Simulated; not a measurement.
# Sc started on a Sr site and a Hf vacancy, 3.56 Å apart on the ideal sites in cubic perovskite SrHfO3, 39 atoms, charge +1

All numbers come from an electronic-structure code (PAW, plane waves, no spin–orbit coupling) at the single k point (¼, ¼, ¼) without its symmetry partners. The atoms were relaxed with PBEsol in a fixed cell; other functionals are single points on those atoms unless said otherwise. The valence top and gap of the host come from its small cell on a dense mesh, with the band extrema sought between the mesh points, lined up by the mean potential, PBEsol gap 3.72 eV, r²SCAN gap 4.39 eV. The charge correction uses an assumed dielectric constant of 26.

Relaxed structure:

```
CELL_PARAMETERS angstrom
8.21113 0.00000 0.00000
0.00000 8.21113 0.00000
0.00000 0.00000 8.21113
ATOMIC_POSITIONS crystal
Sr 0.02570 0.98638 0.00477
Sr 0.01244 0.02002 0.47182
Sr 0.03531 0.45427 0.03721
Sr 0.97657 0.51835 0.50864
Sr 0.50518 0.00243 0.00669
Sr 0.48663 0.01769 0.48367
Sr 0.51505 0.49521 0.00636
Sc 0.37425 0.40741 0.46566
Hf 0.24946 0.24191 0.76005
Hf 0.25259 0.74631 0.25273
Hf 0.25680 0.74449 0.74818
Hf 0.75061 0.25393 0.25536
Hf 0.74924 0.25407 0.74823
Hf 0.75141 0.75179 0.25010
Hf 0.74877 0.75741 0.75405
O 0.29766 0.29438 0.98855
O 0.23914 0.21269 0.50823
O 0.22142 0.70001 0.99939
O 0.27149 0.79686 0.50141
O 0.69955 0.24355 0.00088
O 0.81209 0.26076 0.50295
O 0.77375 0.79332 0.00248
O 0.75127 0.74059 0.50246
O 0.98795 0.20236 0.20875
O 0.00199 0.23158 0.79650
O 0.00181 0.78747 0.26719
O 0.00374 0.77687 0.73119
O 0.51639 0.29070 0.31281
O 0.49980 0.28709 0.69007
O 0.50170 0.72291 0.22095
O 0.50177 0.73067 0.79298
O 0.27951 0.98748 0.20834
O 0.27606 0.99670 0.79273
O 0.21460 0.50981 0.31071
O 0.23757 0.49608 0.68495
O 0.71076 0.00265 0.27284
O 0.71102 0.00701 0.73188
O 0.79305 0.50325 0.22734
O 0.77904 0.50523 0.77715
```

Chemical potentials μ are those of reference phases of the elements at zero temperature by the same functional (the usual solids, diamond for C, grey Sn, and the molecules H2, N2, O2, F2, Cl2, Br2 and S8).

```
functional  E(defect) − E(host) − Σ nμ + q·E_VBM (eV)  monopole (eV)  alignment (eV)  formation energy at E_F = VBM (eV)  moment (μB)             wall time, shared host
    PBEsol                                      14.15           0.10           -0.96                               13.29          4.0  20 s on NVIDIA GB200 (relaxation)
    r²SCAN                                      15.29           0.10           -0.97                               14.42          4.0              5.2 s on NVIDIA GB200
```

(1) How does the monopole term follow by hand for this cubic cell?

r²SCAN one-electron levels near the gap (the ten most localised at most), from the host's valence top, not corrected for the charge's images:

```tsv
level (eV)	spin	filling	atoms sharing it	element of the atom with most weight
-0.25	up	0.00	6.7	O
-0.02	up	0.00	4.1	O
4.49	down	0.00	4.8	Sc
4.52	up	0.00	5.0	Sc
```

The charge may sit partly in a band of the host, at the cell's one k point and not at the band edge; then the formation energy is too high and the charge correction doesn't apply as it stands.

PBEsol tends to spread a hole over several anions where a hybrid would trap it on one, and single points on PBEsol atoms lack that distortion.

All elements are taken at their own reference at once; growth conditions shift these energies, within the limits that competing phases set.

The ideal cubic host may itself distort, and that gain is in these energies.

One k point and a cell of this size can leave errors of several tenths of an eV in such numbers.

Results:

(1) q²·α·e²/(4πε₀)/(2εL) with the Madelung constant α = 2.837 and e²/4πε₀ = 14.40 eV·Å: 1 × 2.837 × 14.40 / (2 × 26 × 8.211) = 0.10 eV.
